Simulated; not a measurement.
The calculation used an electronic-structure code, DFT PBE, scalar-relativistic, plane waves, PAW. Cutoff 420 eV, Γ-centred meshes of about 0.25 Å⁻¹ or finer for metals and 0.3 Å⁻¹ for insulators (2π included), Gaussian smearing. No spin polarisation.

A search over trial structures of B₃Ru₅ gave this relaxed cell.

Space group P-6m2 (No. 187). a = 2.830 Å, b = 2.830 Å, c = 12.828 Å, α = 90.00°, β = 90.00°, γ = 120.00°
| atom | site | symmetry | x | y | z |
| --- | --- | --- | --- | --- | --- |
| B | 2g | 3m. | 0.0000 | 0.0000 | 0.7265 |
| B | 1b | -6m2 | 0.0000 | 0.0000 | 0.5000 |
| Ru | 2i | 3m. | 0.6667 | 0.3333 | 0.8342 |
| Ru | 2i | 3m. | 0.6667 | 0.3333 | 0.3881 |
| Ru | 1a | -6m2 | 0.0000 | 0.0000 | 0.0000 |

Problem. Does it survive phonon and random-displacement tests?

Solution. As far as tested, yes. The phonons on a 3×3×1 q mesh of the computed 8-atom cell show no imaginary mode. (Phonon run: 12×12×4 k mesh, Gaussian smearing of 0.10 eV.) After random moves of the atoms it relaxes back. The optical modes at Γ run from 102 to 725 cm⁻¹. B on a site of symmetry 3m is surrounded by 6 Ru at 2.14–2.20 Å; around B on a site of symmetry -6m2 lie 6 Ru at 2.17 Å; Ru on a site of symmetry 3m has 3 B at 2.14 Å and 9 Ru at 2.68–2.83 Å; around Ru on a second site of symmetry 3m lie 6 B at 2.17–2.20 Å; 1 more site not described. The phonon run warned that its eigensolver hadn't fully converged.

Phonons of metals hang on the k mesh and the smearing.

Wall times, where recorded: PBE cell relaxation (8 atoms), 1.9 min on one thread; PBE phonon run, 29 min on 3 threads. They ran on Intel Xeon at 2.7 GHz. Launch command of the longer: `dft run input.yaml --threads 3 --pin off --max-ram 7680MiB --backend cpu --events-out ev --progress --plain --runs-dir out`. Each time covers all that its run computed. The hosts were shared with other jobs. The program was a development build.
